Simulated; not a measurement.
**Equation of state of hafnium, simple cubic**

The calculation used DFT, BLYP, plane waves (420 eV) with PAW, scalar-relativistic. The PAW files were generated under PBE, with cores re-solved for the functional.

The cell is scaled uniformly from the relaxed one, with fractional coordinates and shape fixed. Energies are extrapolated to zero smearing, pressures are those at the given smearing. Magnetic state: spin not included.

| V (Å³/atom) | E − E₀ (meV/atom) | P (GPa) |
| --- | --- | --- |
| 22.718 | 96.8 | 11.12 |
| 23.751 | 40.3 | 6.76 |
| 24.784 | 9.4 | 3.13 |
| 25.816 | -0.1 | 0.10 |
| 26.849 | 8.6 | -2.41 |
| 27.882 | 32.4 | -4.49 |
| 28.914 | 68.5 | -6.20 |

**Question.** Fit a third-order Birch-Murnaghan equation.

**Answer.** V₀ = 25.81 Å³/atom, B₀ = 70 GPa, B₀′ = 3.4.

Timing: 7 timed runs behind this (BLYP equation of state) needed 0.67 to 0.95 s of wall time each (median 0.84 s), on 2 threads of Intel Xeon 6975P-C (Granite Rapids). The hosts were shared, so the times are rough. The program was a development build.
